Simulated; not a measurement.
**What a trial cell of In2S relaxes into**

Computed with DFT PBE, scalar-relativistic, plane waves, PAW. Cutoff 420 eV, Gaussian smearing, Γ-centred meshes. Cell and atoms relax first on a coarse mesh, the cell is then made exact in the group found at 0.06 to 0.08 Å, and last on a converged mesh; the steps can't lower the symmetry of their start. No spin polarisation.

The cell of In2S is invented: species swapped into a database cell of Te2Au (C2/m, No. 12), with In on the Te sites and S on the Au sites. The dimensions are guesses.

```xyz
3
Lattice="3.3887 -2.0793 0.0000 3.3887 2.0793 0.0000 -0.0032 0.0000 4.7763" Properties=species:S:1:pos:R:3 pbc="T T T"
In    4.6712    0.0000    1.3771
In    2.1032    0.0000    3.3991
S     0.0000    0.0000    0.0000
```

The zero of energy is the elements' standard structures at the same level; no fitted shifts are applied.

Q: Which structure results?

A: The symmetry goes from C2/m (No. 12) to P-3m1 (No. 164). The end has the anti-cadmium iodide type. The volume per atom grows by 19.5 %, from 22.4 to 26.8 Å³. The shortest distance goes from 2.52 Å (In–S) to 2.87 Å (In–S). The end is written in a standard setting, so origin, axes and order of atoms can differ from the start's. Conventional cell: a = 4.044 Å, c = 5.677 Å. In is surrounded by 3 S at 2.87 Å and 3 In at 3.31 Å; S has 6 In at 2.87 Å.

```cif
data_structure
_symmetry_space_group_name_H-M 'P-3m1'
_symmetry_Int_Tables_number 164
_cell_length_a 4.0439
_cell_length_b 4.0439
_cell_length_c 5.6775
_cell_angle_alpha 90.000
_cell_angle_beta 90.000
_cell_angle_gamma 120.000
_cell_volume 80.40
loop_
_atom_site_label
_atom_site_type_symbol
_atom_site_symmetry_multiplicity
_atom_site_Wyckoff_symbol
_atom_site_fract_x
_atom_site_fract_y
_atom_site_fract_z
_atom_site_occupancy
In1 In 2 d 0.33333 0.66667 0.29350 1
S1 S 1 a 0.00000 0.00000 0.00000 1
```

Q: How does it come out in energy, and is it a metal?

A: The formation energy is −0.30 eV/atom. The gap on the 12×12×6 mesh of the 3-atom cell is 0 eV (a metal).

It lies below the elements, which doesn't yet make it stable against other compounds or structures.

The last run used Gaussian smearing of 0.10 eV. The reference form of S is held partly by dispersion forces, which this level lacks. Symmetry constrained the relaxation, so the result can be a saddle point.

Of two of the runs behind this (PBE cell relaxation; inputs of 3 atoms), the shorter needed 9.6 s of wall time and the longer 57 s, on one thread of Intel Xeon Platinum 8259CL (Skylake/Cascade Lake). Launch command: `dft run input.yaml --threads 1 --pin off --max-ram 2560MiB --backend cpu --events-out ev --progress --plain --runs-dir out`. The hosts were shared, and the program was a development build.
